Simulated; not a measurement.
MgI2 as a 1T monolayer was relaxed with 5 functionals, cell and atoms free, the symmetry of the start kept (meshes: PBE 6×6×1, r2SCAN 6×6×1, PBEsol 6×6×1, LDA 6×6×1, HSE06 6×6×1). Values at 0 K without nuclear motion; spin polarisation is off, and the phase may be a hypothetical one.

The HSE06 result:
```
CELL_PARAMETERS angstrom
4.17936 0.00000 0.00000
-2.08968 3.61943 0.00000
0.00000 0.00000 30.41472
ATOMIC_POSITIONS crystal
Mg 0.00000 0.00000 0.29591
I 0.33333 0.66667 0.35040
I 0.66667 0.33333 0.24142
```
Two periodic directions, a and b.

In-plane lattice: a = 4.179 Å, b = 4.179 Å, γ = 120.0°; thickness between the outer nuclei 3.31 Å. Mg is surrounded by 6 I at 2.93 Å; I is surrounded by 3 Mg at 2.93 Å.

Question: How does the cell change with PBEsol?

Answer: a = 4.129 Å; the area differs by -2.4 % from HSE06's. Mg is surrounded by 6 I at 2.91 Å; I is surrounded by 3 Mg at 2.91 Å.

Question: How does the cell change with PBE?

Answer: a = 4.207 Å; the area differs by +1.3 % from HSE06's. Mg has 6 I at 2.95 Å; I has 3 Mg at 2.95 Å.

Question: Held at the r2SCAN cell, what mean stress do LDA and PBE find, and does its sign point to their own minimum?

Answer: Yes. LDA -1.46 N/m, and its relaxed area is -5.5 % from r2SCAN's; PBE +0.25 N/m, and its relaxed area is +0.8 % from r2SCAN's. Compression counts positive, so a positive stress asks for a larger cell.

Cost: 7 timed runs behind this (inputs of 3 atoms) took 7.6 s to 2.7 min of wall time each (median 10 s), on 2 threads of AMD EPYC 7R13 (Zen 3), plus one NVIDIA H100 GPU for 5 of the runs. Of these: LDA single point, 7.6 s on 2 threads; HSE06 relaxation, 2.7 min on one NVIDIA H100 GPU, with 2 threads. This isn't a like-for-like benchmark. The hosts were shared with other jobs. The program was a development build.
